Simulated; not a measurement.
## In₃Sb₂As and its competing phases

Theory: DFT PBE, scalar-relativistic, plane waves, PAW. All cells share a 420 eV cutoff and Γ-centred k meshes spaced about 0.3 Å⁻¹ or finer (0.25 for metals, 2π included). No spin polarisation.

The zero of energy is the elements' standard structures at the same level; no fitted shifts are applied.

All energies are static (0 K, no zero-point motion). Spin–orbit coupling, which can matter for Sb, is left out. The reference form of As is held partly by dispersion forces, which this level lacks.

The competitors are the elements and 4 reference phases of this chemical system (from databases or known types: In2SbAs, InAs, InSb, SbAs), relaxed at the same level; other known phases may be missing.

The candidate was reached from: Ag3AuS2 type (P1).

```cif
data_structure
_symmetry_space_group_name_H-M 'P1'
_symmetry_Int_Tables_number 1
_cell_length_a 4.5478
_cell_length_b 6.1151
_cell_length_c 8.3040
_cell_angle_alpha 68.929
_cell_angle_beta 83.313
_cell_angle_gamma 75.808
_cell_volume 208.82
loop_
_atom_site_label
_atom_site_type_symbol
_atom_site_symmetry_multiplicity
_atom_site_Wyckoff_symbol
_atom_site_fract_x
_atom_site_fract_y
_atom_site_fract_z
_atom_site_occupancy
In1 In 1 a 0.68033 0.69365 0.99337 1
In2 In 1 a 0.94326 0.46514 0.75106 1
In3 In 1 a 0.20917 0.07120 0.30265 1
Sb1 Sb 1 a 0.09118 0.98572 0.99742 1
Sb2 Sb 1 a 0.45158 0.57669 0.52491 1
As1 As 1 a 0.62448 0.33260 0.30559 1
```

Task: Where does it stand against these competitors?

Result: Not stable. Its formation energy is -0.024 eV/atom. The lowest competing mixture at this composition is this:

```json
{"phase": "InAs", "space group": "F-43m (No. 216)", "source": "Materials Project", "share of atoms": "0.3333", "ΔE_f (eV/atom)": "-0.244"}
{"phase": "InSb", "space group": "F-43m (No. 216)", "source": "Materials Project", "share of atoms": "0.6667", "ΔE_f (eV/atom)": "-0.128"}
```

The mixture lies at -0.167 eV/atom, and the candidate lies 143 meV/atom above it (142 meV/atom from unrounded values). It is metastable at best. Phonons aren't part of this comparison.
